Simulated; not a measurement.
Polymorphs of Ga₂GeSe₂

Computed with DFT PBE, scalar-relativistic, plane waves, PAW. All cells share a 420 eV cutoff and Γ-centred k meshes spaced at most about 0.3 Å⁻¹ (about 0.25 or finer for metals, 2π included). No spin polarisation.

Energies over the elements count from the elements' standard structures at the same level, with no fitted energy shifts.

Temperature and zero-point effects are left out. Larger cells and other orderings weren't all tried, so the list isn't exhaustive. No dispersion correction is applied, so the spacing and binding between layers, chains or molecules are poorly described (P-3m1 at 27.6 Å³/atom, P-3m1 at 29.1 Å³/atom), and this can change margins and order among such cells. Kohn–Sham gaps at this level usually fall short of measured ones. The reference form of Se is held partly by dispersion forces, which this level lacks.

Invented guesses were relaxed alike, and ends that match in structure were merged. ΔE counts from the first row. Coordination counts Ge or Se atoms around Ga (for each partner element, those within 1.25 times its shortest distance or 1.15 times the sum of covalent radii, where it is the nearest in units of that sum or under 1.3; a slash parts the counts of unlike sites). The ends were matched against large subsets of the Crystallography Open Database and the Materials Project, so a missing match doesn't prove that a structure is unreported.

```csv
#,reached from,type and space group,atoms,Å³/atom,coordination,ΔE (meV/atom),gap on mesh (eV),in databases
1,a cell proposed by chemical analogy,P-3m1 (No. 164),10,27.6,Ga 3/4,0,0.30,no match
2,a cell proposed by chemical analogy,P-3m1 (No. 164),10,29.1,Ga 3,96,0.00,no match
3,Bi2Te2Se type (R-3m),R-3m (No. 166),5,22.7,Ga 3,227,0.00,no match
4,random cell,P4/mmm (No. 123),5,41.6,Ga 2,907,0.00,no match
```

The lowest: Space group P-3m1 (No. 164), trigonal, a = 3.895 Å, c = 20.978 Å. Around Ga on its first site lie 1 Ge at 2.46 Å and 3 Se at 2.52 Å; Ga on its second site is surrounded by 1 Ga at 2.46 Å and 3 Se at 2.52 Å; Ge has 3 Ge at 2.42 Å and 1 Ga at 2.46 Å; Se on its first site is surrounded by 3 Ga at 2.52 Å; Se on its second site is surrounded by 3 Ga at 2.52 Å. Its energy over the elements is −0.466 eV/atom. Whether it is stable depends on the other phases of the system, which aren't compared here. An observed structure of this formula, if there is one, may be missing.

```
CELL_PARAMETERS angstrom
3.89535 0.00000 0.00000
-1.94768 3.37348 0.00000
0.00000 0.00000 20.97752
ATOMIC_POSITIONS crystal
Ga 0.66667 0.33333 0.63865
Ga 0.33333 0.66667 0.36135
Ga 0.00000 0.00000 0.05871
Ga 0.00000 0.00000 0.94129
Ge 0.33333 0.66667 0.47871
Ge 0.66667 0.33333 0.52129
Se 0.00000 0.00000 0.30759
Se 0.00000 0.00000 0.69241
Se 0.66667 0.33333 0.88732
Se 0.33333 0.66667 0.11268
```

The second: Space group P-3m1 (No. 164), trigonal, a = 3.884 Å, c = 22.251 Å. Ga on its first site has 1 Ga at 2.47 Å and 3 Se at 2.52 Å; Ga on its second site has 1 Ga at 2.47 Å and 3 Se at 2.52 Å; Ge has 3 Ge at 2.37 Å; Se on its first site has 3 Ga at 2.52 Å; 1 more site not described. Counting Ge or Se atoms around Ga, the first has Ga 3/4 and the second has Ga 3. The first and the second both hold Ge–Ge nets. Cells relaxed within their symmetry can be saddle points.

```
Ga Ge Se
1.0
     3.88352    0.00000    0.00000
    -1.94176    3.36323    0.00000
     0.00000    0.00000   22.25115
Ga Ge Se
4 2 4
Direct
  0.66667 0.33333 0.76718
  0.66667 0.33333 0.65603
  0.33333 0.66667 0.23282
  0.33333 0.66667 0.34397
  0.33333 0.66667 0.01736
  0.66667 0.33333 0.98264
  0.00000 0.00000 0.60476
  0.00000 0.00000 0.81858
  0.00000 0.00000 0.18142
  0.00000 0.00000 0.39525
```

Some candidate types were left out of the draw beforehand, so a known form may be missing.
